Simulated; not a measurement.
This Hg2O structure is the end of a relaxation. The cell was found from a structure generator's guess, not taken from experiment.

Theory: DFT PBE, scalar-relativistic, plane waves, PAW. Cutoff 420 eV, Γ-centred mesh, Gaussian smearing, no spin polarisation.

```
Hg O
1.0
     3.46679    0.00000    0.00000
     0.00000    3.46679    0.00000
     0.00000    0.00000    4.83182
Hg O
2 1
Direct
  0.50000 0.00000 0.68605
  0.00000 0.50000 0.31395
  0.00000 0.00000 0.00000
```

The zero of energy is the elements' standard structures at the same level (O₂ as a molecule); no fitted shifts are applied. The references include crystalline Hg.

Task: What space group does it have?

Result: P-4m2 (No. 115). Conventional cell: a = 3.467 Å, c = 4.832 Å. Around Hg lie 2 O at 2.30 Å; O has 4 Hg at 2.30 Å.

Task: What is its formation energy per atom?

Result: −0.08 eV/atom.

Task: Is it a metal?

Result: Yes, bands cross the Fermi level on the 10×10×8 mesh.

Task: From what recipe could a structure generator have reached it?

Result: One such recipe: species swapped into a database cell of Ta2H (P-4m2, No. 115). Other recipes can lead to the same cell.

The last run used a 10×10×8 mesh (in the run's order of axes) for its 3-atom cell and Gaussian smearing of 0.10 eV. Spin–orbit coupling, which can matter for Hg, is left out. A structure relaxed within its symmetry needn't be a true minimum. Another cell of the same search, in C2, lies 80 meV/atom lower, so this cell isn't the stable form at this level.

Time and hardware: 3 of the runs behind this (PBE cell relaxation; inputs of 3 atoms) took 28 s to 15 min of wall time each, on one thread of Arm Neoverse V1. Launch command: `dft run input.yaml --threads 1 --pin off --max-ram 2560MiB --backend cpu --events-out ev --progress --plain --runs-dir out`. The hosts were shared, so the times are rough. The program was a development build.
